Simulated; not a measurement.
## rocksalt-structured HgS

Level of theory: DFT, PBEsol, scalar-relativistic, no spin polarisation; plane waves to 420 eV with PAW datasets, 10×10×10 k-mesh, Gaussian smearing of 0.05 eV. The datasets are the program's generated set soft_2.

```xyz
2
Lattice="0.0000 2.7271 2.7271 2.7271 0.0000 2.7271 2.7271 2.7271 0.0000" Properties=species:S:1:pos:R:3 pbc="T T T"
Hg    2.7271    2.7271    2.7271
S     0.0000    0.0000    0.0000
```

The start was a prototype's sites filled with these elements. The Crystallography Open Database lists the compound in space groups P3221, F-43m, so this is a trial structure.

The cell above was scaled in volume, its shape and atoms being fixed by the lattice's symmetry. Energies are counted from the cell above.

```
V (Å³/atom)  ΔE (meV/atom)  P (GPa)
      19.47            8.9      3.6
      19.88            2.1      1.7
      20.28            0.0      0.0
      20.69            2.0     -1.5
      21.09              ?        ?
```

**Question.** Fill in the withheld row.

**Answer.** ΔE (meV/atom): 7.6, P (GPa): -2.9.

**Question.** What do the points give for the equilibrium volume, the bulk modulus and its pressure derivative (third-order Birch–Murnaghan)?

**Answer.** V0 = 20.28 Å³/atom, B0 = 81 GPa, B0′ = 4.8.

B0·V0 = 81.1 GPa × 20.28 Å³ = 10.27 eV/atom sets the scale: near the minimum ΔE ≈ ½ B0 V0 x², with x = V/V0 − 1, and a pressure of 0.8 GPa squeezes the volume by about 1 %. At the ends of the curve: x = −4.0 % predicts 8.2 meV/atom and the run gives 8.9; x = +4.0 % predicts 8.3 meV/atom and the run gives 7.6. Compression costs more and expansion less than the parabola says, since the crystal stiffens as it shrinks; B0′ measures that.

No spin–orbit coupling, a notable omission for heavy elements. The run is a metal.

Time and hardware: 5 of the runs behind this (PBEsol single point; inputs of 2 atoms) took 1.2 to 4 s of wall time each (median 1.2 s), on 4 threads (processor not recorded). Launch command: `dft run input.yaml --threads 4 --pin off --max-ram 4096MiB --backend cpu --events-out ev --progress --plain --runs-dir out`. The program was a development build.
